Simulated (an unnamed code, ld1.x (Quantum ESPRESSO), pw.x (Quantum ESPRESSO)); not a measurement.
**From atom to crystal: ultrasoft potential for Te (Z = 52)**

```
Element                 : tellurium (Te)
Generator               : ld1.x (Quantum ESPRESSO) 7.5
Type                    : ultrasoft
Functional              : PBE
Relativity              : scalar-relativistic
Frozen core             : [Kr] 4d10
Valence charge          : 6
Reference configuration : 5s2 5p4
Partial waves           : 5s (bound): rcut 1.70, rcutus 2.20 bohr; 5s channel at 3.45 Ry: rcut 1.70, rcutus 2.20 bohr; 5p (bound): rcut 2.05, rcutus 2.20 bohr; 5p channel at 0.8 Ry: rcut 2.05, rcutus 2.20 bohr; 5d channel at -0.15 Ry: rcut 2.05, rcutus 2.65 bohr; 5d channel at 2.4 Ry: rcut 2.05, rcutus 2.65 bohr
Local potential         : all-electron potential smoothed inside 2.35 bohr (lloc = -1)
Core correction         : none
Augmentation charge     : PSQ, inside the norm-conserving radii
```

Atomic tests: cutoffs needed: 8 Ry and 15 Ry (the cutoffs (Ry, on a coarse ladder) from which the occupation-weighted sum of valence levels, in a spherical-Bessel basis at the reference potential, stays within 10 and 1 mRy of its value at 400 Ry); ghost test: no extra level below or beside the all-electron valence levels (s, p, d, f tested) (spherical-Bessel basis up to 400 Ry, 20 bohr box); configuration tests: test run stopped at test 2 of 7 (negative rho), 1 before it not solved.

Crystal test: bcc Te in pw.x 7.5, no spin, 12³ k-points, Fermi–Dirac smearing 0.01 Ry, cutoffs 40/320 Ry. The lattice is a test structure that the element need not adopt, and mesh and smearing are coarse.

pw.x input:

```
&control
  calculation='scf', prefix='x', pseudo_dir='./', outdir='./tmp', tstress=.true., disk_io='none'
/
&system
  ibrav=0, nat=1, ntyp=1, ecutwfc=40, ecutrho=320, nbnd=10,
  occupations='smearing', smearing='fd', degauss=0.01
/
&electrons
  conv_thr=1e-09, mixing_beta=0.4, electron_maxstep=70
/
ATOMIC_SPECIES
Te 1.0 Te.UPF
CELL_PARAMETERS angstrom
  -1.92134292 1.92134292 1.92134292
  1.92134292 -1.92134292 1.92134292
  1.92134292 1.92134292 -1.92134292
ATOMIC_POSITIONS crystal
Te 0.0000 0.0000 0.0000
K_POINTS automatic
12 12 12 0 0 0
```

```bash
pw.x < Te.scf.in > Te.scf.out
```

Q: How does the run end?

A: Failed: no self-consistency to 1e-9 Ry within 70 iterations. Atomic configuration tests: test run stopped at test 2 of 7 (negative rho), 1 before it not solved. The log shows:

```
Message from routine setup:
     using ibrav=0 with symmetry is DISCOURAGED, use correct ibrav instead
     lattice parameter (alat)  =       6.2888  a.u.
     unit-cell volume          =     191.4570 (a.u.)^3
     number of electrons       =         6.00
     number of Kohn-Sham states=           10
     kinetic-energy cutoff     =      40.0000  Ry
     charge density cutoff     =     320.0000  Ry
     scf convergence threshold =      1.0E-09
     Exchange-correlation= PBE
     number of k points=    72  Fermi-Dirac smearing, width (Ry)=  0.0100
     iteration #  1     ecut=    40.00 Ry     beta= 0.40
     total energy              =     -16.36323589 Ry
     estimated scf accuracy    <       0.00148258 Ry
     iteration #  2     ecut=    40.00 Ry     beta= 0.40
     total energy              =     -16.36334677 Ry
     estimated scf accuracy    <       0.00047210 Ry
     iteration #  3     ecut=    40.00 Ry     beta= 0.40
     total energy              =     -16.36351744 Ry
     estimated scf accuracy    <       0.00003136 Ry
     iteration #  4     ecut=    40.00 Ry     beta= 0.40
     total energy              =     -16.36338682 Ry
     estimated scf accuracy    <       0.00004864 Ry
     [... 62 iterations left out ...]
     iteration # 67     ecut=    40.00 Ry     beta= 0.40
     total energy              =     -16.36597576 Ry
     estimated scf accuracy    <       0.00001223 Ry
     iteration # 68     ecut=    40.00 Ry     beta= 0.40
     total energy              =     -16.36253879 Ry
     estimated scf accuracy    <       0.00569768 Ry
     iteration # 69     ecut=    40.00 Ry     beta= 0.40
     total energy              =     -16.36317306 Ry
     estimated scf accuracy    <       0.00001145 Ry
     iteration # 70     ecut=    40.00 Ry     beta= 0.40
     total energy              =     -16.36322209 Ry
     estimated scf accuracy    <       0.00001397 Ry
     convergence NOT achieved after  70 iterations: stopping
     Message from routine punch:
     Nothing written, as per user request (disk_io='none')
```
